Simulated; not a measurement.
# Zn2SeS: the cost of one run

Method: DFT PBE, scalar-relativistic, plane waves, PAW.

**1. The structure to begin with**

Symmetry: I-4m2, No. 119, tetragonal system. Conventional cell: a = 4.320 Å, b = 4.320 Å, c = 8.633 Å, α = 90.00°, β = 90.00°, γ = 90.00°. Around Zn (site symmetry 2mm) lie 1 Zn at 2.24 Å and 2 S at 2.40 Å and 5 Se at 3.20 to 3.25 Å. Se (site symmetry -4m2) is surrounded by 4 S at 3.05 Å and 10 Zn at 3.20 to 3.25 Å. S (site symmetry -4m2) is surrounded by 4 Zn at 2.40 Å.

Coordinates:

```
Zn Se S
1.0
    -2.15985    2.15985    4.31641
     2.15985   -2.15985    4.31641
     2.15985    2.15985   -4.31641
Zn Se S
2 1 1
Direct
  0.62969 0.62969 0.00000
  0.37031 0.37031 0.00000
  0.00000 0.00000 0.00000
  0.25000 0.75000 0.50000
```

A structure generator made this guess: random cell by space group and Wyckoff sites (I-4m2, No. 119). The dimensions are guesses.

**2. Probe: one point on a coarse mesh**

input.yaml

```yaml
crystal:
  lattice:
    - [-2.15984917, 2.15984917, 4.31641172]
    - [2.15984917, -2.15984917, 4.31641172]
    - [2.15984917, 2.15984917, -4.31641172]
  atoms:
    - { symbol: Zn, position: [0.62969023, 0.62969023, 0.0] }
    - { symbol: Zn, position: [0.37030977, 0.37030977, 0.0] }
    - { symbol: Se, position: [0.0, 0.0, 0.0] }
    - { symbol: S, position: [0.25, 0.75, 0.5] }
basis:
  ecutwfc: 420
kpoints:
  mp_grid: { grid: [6, 6, 6] }
hamiltonian:
  xc: pbe
scf:
  occupations: { method: gaussian, width: 0.1 }
  lower_state_search: "off"
output:
  forces: true
  stress: true
  eigenvalues: true
```

On the command line:

```sh
> dft run input.yaml --threads 1 --pin off --max-ram 2560MiB --backend cpu --events-out ev --progress --plain --runs-dir out
```

Q: Estimate wall time and peak memory on 1 thread of AMD EPYC 7R43 (Zen 3), shared host.

About 5.2 s, with a peak of 0.41 GiB.
